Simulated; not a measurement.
**Calculated with an electronic-structure code: LuAs₃, settings compared**

input.yaml:

```yaml
crystal:
  lattice:
    - [4.43473042, 0.00989556, -0.01393825]
    - [0.00989556, 4.40968441, -0.00600921]
    - [-0.01393825, -0.00600921, 4.42528156]
  atoms:
    - { symbol: Lu, position: [0.008441, 0.980366, 0.97241] }
    - { symbol: As, position: [0.00429, 0.491711, 0.497137] }
    - { symbol: As, position: [0.516651, 0.036732, 0.522508] }
    - { symbol: As, position: [0.502517, 0.50743, 0.98033] }
kpoints:
  mp_grid: { grid: [4, 4, 4], shift: [0.0, 0.0, 0.0] }
magnetization:
  spin_polarized: false
scf:
  occupations: { method: fermi_dirac }
hamiltonian:
  pseudopotentials: { kind: paw }
  xc: r2scan
basis:
  ecutwfc: 500
output:
  forces: true
  stress: true
  eigenvalues: true
```

Launch command:

```bash
dft run input.yaml --threads 1 --pin off --max-ram 2560MiB --backend cpu --events-out ev --progress --plain --runs-dir out
```

Origin of the cell: a known structure type with other elements, at an estimated volume, so it need not be a known compound.

The smearing width isn't typed, so it takes its default of 0.1 eV.

Output of this run (shortened):

```
SCF iter   1: F=—  HF=-29338.793108 eV  Δρ=6.84e-3  dr2=4.52e-2  dr2_τ=8.84e-3  defer=5
SCF iter   2: F=—  HF=-29338.800681 eV  Δρ=4.53e-3  dr2=3.00e-2  dr2_τ=2.71e-3  defer=2
SCF iter   3: F=—  HF=-29338.795983 eV  Δρ=3.07e-3  dr2=1.71e-2  dr2_τ=2.48e-4  defer=2
SCF iter   4: F=—  HF=-29338.795387 eV  Δρ=1.09e-3  dr2=2.62e-3  dr2_τ=7.67e-5  defer=2
SCF iter   5: F=—  HF=-29338.794485 eV  Δρ=4.93e-4  dr2=1.24e-4  dr2_τ=1.18e-5  defer=2
SCF iter   6: F=—  HF=-29338.794614 eV  Δρ=2.01e-4  dr2=6.10e-5  dr2_τ=7.52e-7  defer=2
SCF iter   7: F=—  HF=-29338.794615 eV  Δρ=6.26e-5  dr2=5.67e-6  dr2_τ=1.45e-7  defer=2
SCF iter   8: F=—  HF=-29338.794617 eV  Δρ=2.63e-5  dr2=1.50e-6  dr2_τ=3.35e-8  defer=2
SCF iter   9: F=—  HF=-29338.794617 eV  Δρ=1.01e-5  dr2=2.10e-7  dr2_τ=4.60e-9  defer=2
SCF iter  10: F=-29338.794617 eV  HF=-29338.794617 eV  Δρ=5.51e-6  dr2=1.85e-8  dr2_τ=1.47e-9
SCF 1 converged in 10 iterations: F = -29338.794617 eV  dr2 = 1.85e-8
SCF converged after 10 iterations
Free energy (F): -29338.794617 eV
Harris-Foulkes:  -29338.794617 eV  (|F-HF|=1.04e-8)
Internal energy: -29338.731910 eV  (E = F + TS)
E sigma→0 (E₀):  -29338.763263 eV
Entropy (-TS):   -0.062707 eV (-15.677 meV/atom)
Fermi energy:    12.972502 eV
--- Per-component energies (eV) ---
  E_band       = -678.225386
  E_kinetic    = 722.333798
  E_local      = -11257.009863  (includes V_loc(G=0)·N_el)
  E_nonlocal   = -1442.319355
  E_hartree    = 5391.743927
  E_xc         = -436.166656
  E_vxc        = -544.651510  (∫ρ·V_xc dr)
  E_paw        = -12922.614501  (= ΣΔE_a)
  E_vpaw       = 1030.378466  (= ΣTr[D̂ρ^β])
  E_aug_tail   = -0.000005  (compensation charges beyond the density's cutoff)
  E_vtau       = 29.550308  (kinetic-family band-sum trace: ∫τ·v_τ [+ j·A + Jᵃ·Aᵃ] dr)
  E_ewald      = -9391.004554
  E_core_change = -3.694700  (= ΣΔE_core)
  E_smearing   = -0.062707  (= −TS)
  Σ components = -29338.794617   (vs F -29338.794617, Δ=0.00e0)
--- Forces (eV/Å), atoms counted from 1 ---
  atom   1  Lu     0.036514     0.009617     0.325920
  atom   2  As     0.021887     0.161924    -0.154808
  atom   3  As    -0.131492    -0.130486    -0.406469
  atom   4  As     0.073095    -0.041085     0.235350
  max |Σ_I F_I| component: 2.98e-5 eV/Å
--- Stress (GPa, compression-positive) ---
       -5.154779      -0.215623       0.069545
       -0.215623      -5.789438      -0.331945
        0.069545      -0.331944      -5.489480
  P = ⅓ Tr σ = -5.4779 GPa (-54.779 kbar)
```

The same input was run again with these changes:

1. `basis.ecutrho_ratio` default → 9
2. `accuracy` default → medium
3. `scf.eigensolver.kind` default → davidson; `scf.convergence.dr2_threshold` default → 1.0e-06
4. `scf.max_iter` default → 2

| run | end | SCF iterations | P (GPa) | max force component (eV/Å) | moment (μB) | ΔE(σ→0) (meV/atom) |
| --- | --- | --- | --- | --- | --- | --- |
| base | converged | 10 | -5.48 | 0.406 | – | 0 |
| 1 | converged | 10 | -5.48 | 0.406 | – | 0.00 |
| 2 | converged | 10 | -5.48 | 0.406 | – | 0.00 |
| 3 | converged | 8 | -5.48 | 0.406 | – | 0.00 |
| 4 | SCF not converged | 2 | – | – | – | – |

Energies are compared only where functional, datasets, charge and starting cell are the same.

Caveats of the base run: no spin-orbit coupling, though heavy elements are present; the k mesh is coarse if the cell is a metal.

Run 3: the SCF threshold is loose for forces.

Time of the base run: 42 s on 1 thread of Arm Neoverse V2, with other jobs on the host, peak memory 0.56 GiB, from the program's own first density.
